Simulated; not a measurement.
This guess for HfZr2Se4 is about to be relaxed.

```xyz
7
Lattice="1.8750 1.0825 13.0667 -1.8750 1.0825 13.0667 0.0000 -2.1651 13.0667" Properties=species:S:1:pos:R:3 pbc="T T T"
Zr    0.0000    0.0000   22.7752
Zr    0.0000    0.0000   16.4248
Hf    0.0000    0.0000    0.0000
Se    0.0000    0.0000   34.2216
Se    0.0000    0.0000    4.9784
Se    0.0000    0.0000   27.7928
Se    0.0000    0.0000   11.4072
```

Level of theory: DFT PBE, scalar-relativistic, plane waves, PAW. Cutoff 420 eV, Gaussian smearing, Γ-centred meshes. Cell and atoms relax first on a coarse mesh, the cell is then made exact in the group found at 0.06 to 0.08 Å, and last on a converged mesh; the steps can't lower the symmetry of their start. No spin polarisation.

A guess keeps its type if space group and coordination stay and the shape of the cell changes little (axis ratios within about 15 %, angles within 6°); the volume may change.

Problem. Will the relaxed cell still be of the starting type?

Solution. It keeps its type. The symmetry stays R-3m (No. 166). The volume per atom grows by 5.0 %, from 22.7 to 23.9 Å³. The shortest distance goes from 2.70 Å (Zr–Se) to 2.70 Å (Hf–Se). The ratio c/a of the conventional cell changes by a factor of 0.98. Counting neighbours within 15 % of an atom's shortest distance, the start has Hf 6, Se 3/6, Zr 6 and the end Hf 6, Se 3/6, Zr 6.

Energies over the elements count from the elements' standard structures at the same level, with no fitted energy shifts.

Problem. At what energy does it end?

Solution. −1.11 eV/atom.

The last run used a 12×12×12 mesh for its 7-atom cell and Gaussian smearing of 0.10 eV. No dispersion correction is applied, so the spacing and binding between layers, chains or molecules are poorly described. These runs have no spin–orbit coupling, which can matter for Hf. The reference form of Se is held partly by dispersion forces, which this level lacks. A structure relaxed within its symmetry needn't be a true minimum. Another cell of the same search, in C2/m, lies 186 meV/atom lower, so this cell isn't the stable form at this level.

In counts of neighbours, a slash parts the counts of unlike sites.

Wall-clock times with 7 atoms in the input, where recorded: PBE single point, 2.6 min; PBE cell relaxation (3 runs), 1.8 to 26 min each. They ran on one thread of Intel Xeon at 2.5 GHz (Skylake/Cascade Lake). Launch command: `dft run input.yaml --threads 1 --pin off --max-ram 2560MiB --backend cpu --events-out ev --progress --plain --runs-dir out`. Each time covers all that its run computed. The hosts were shared, and the program was a development build.
